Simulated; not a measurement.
Energy ranking of ErSbPb4 structures

All numbers below come from DFT PBE, scalar-relativistic, plane waves, PAW, and for the lanthanide a 4f-in-core norm-conserving potential. All cells share a 770 eV cutoff and Γ-centred k meshes spaced at most about 0.3 Å⁻¹ (about 0.25 or finer for metals, 2π included). No spin polarisation.

The zero of energy is the elements' standard structures at the same level; no fitted shifts are applied.

Temperature and zero-point effects are left out. Only the structures computed here compete, so a lower one can exist. Spin–orbit coupling, which can matter for Pb and Sb, is left out.

Invented guesses were relaxed alike, and ends that match in structure were merged. ΔE counts from the first row. Coordination counts Er or Pb atoms around Sb (for each partner element, those within 1.25 times its shortest distance or 1.15 times the sum of covalent radii, where it is the nearest in units of that sum or under 1.3; a plus sign parts groups by distance over the sum of covalent radii; the shortest distance is added where it exceeds 1.18 times the sum of covalent radii). The ends were matched against large subsets of the Crystallography Open Database and the Materials Project, so a missing match doesn't prove that a structure is unreported.

```
#          reached from  type and space group  atoms  Å³/atom     coordination  ΔE (meV/atom)  gap on mesh (eV)  in databases
1  MgAlB4 type (P6/mmm)      P6/mmm (No. 191)      6     30.1          Sb 2+12              0              0.00      no match
2  LuInNi4 type (F-43m)       F-43m (No. 216)      6     31.2  Sb 4 from 3.9 Å            154              0.00      no match
3  AlTlF4 type (P4/mmm)      P4/mmm (No. 123)      6     48.7             Sb 6            944              0.00      no match
```

The lowest: Space group P6/mmm (No. 191), hexagonal, a = 5.694 Å, c = 6.443 Å. Er is surrounded by 2 Sb at 3.22 Å and 12 Pb at 3.67 Å; Sb has 2 Er at 3.22 Å and 12 Pb at 3.66 Å; Pb is surrounded by 5 Pb at 3.20–3.29 Å, 3 Sb at 3.66 Å and 3 Er at 3.67 Å. Its energy over the elements is −0.06 eV/atom. A negative formation energy is needed for stability but isn't enough: competing phases decide. An observed structure of this formula, if there is one, may be missing.

```cif
data_structure
_symmetry_space_group_name_H-M 'P 1'
_symmetry_Int_Tables_number 1
_cell_length_a 5.6935
_cell_length_b 5.6935
_cell_length_c 6.4428
_cell_angle_alpha 90.000
_cell_angle_beta 90.000
_cell_angle_gamma 120.000
_cell_volume 180.87
loop_
_atom_site_label
_atom_site_type_symbol
_atom_site_fract_x
_atom_site_fract_y
_atom_site_fract_z
_atom_site_occupancy
Er1 Er 0.00000 0.00000 0.00000 1
Sb1 Sb 0.00000 0.00000 0.50000 1
Pb1 Pb 0.66667 0.33333 0.25183 1
Pb2 Pb 0.33333 0.66667 0.74817 1
Pb3 Pb 0.33333 0.66667 0.25183 1
Pb4 Pb 0.66667 0.33333 0.74817 1
```

The second: Space group F-43m (No. 216), cubic, a = 9.082 Å. Around Er lie 12 Pb at 3.76 Å and 4 Sb at 3.93 Å; Sb is surrounded by 12 Pb at 3.77 Å and 4 Er at 3.93 Å; Pb is surrounded by 6 Pb at 3.20–3.22 Å, 3 Er at 3.76 Å and 3 Sb at 3.77 Å. The shortest distance is 3.20 Å (Pb–Pb) in the first and 3.20 Å (Pb–Pb) in the second. Cells relaxed within their symmetry can be saddle points.

```yaml
crystal:
  lattice:
    - [0.00000, 4.54080, 4.54080]
    - [4.54080, 0.00000, 4.54080]
    - [4.54080, 4.54080, 0.00000]
  atoms:
    - { symbol: Er, position: [0.50000, 0.50000, 0.50000] }
    - { symbol: Sb, position: [0.75000, 0.75000, 0.75000] }
    - { symbol: Pb, position: [0.62403, 0.12532, 0.12532] }
    - { symbol: Pb, position: [0.12532, 0.12532, 0.12532] }
    - { symbol: Pb, position: [0.12532, 0.12532, 0.62403] }
    - { symbol: Pb, position: [0.12532, 0.62403, 0.12532] }
```

Some candidate types were left out of the draw beforehand, so a known form may be missing.

The lanthanide is trivalent by construction, without f bands, f moments or other valences. The reference runs of the other elements, and any phases without the lanthanide, used 420 eV, which shifts energies against them by under 10 meV/atom. The lanthanide's reference is the lowest of its hcp, dhcp and fcc cells.
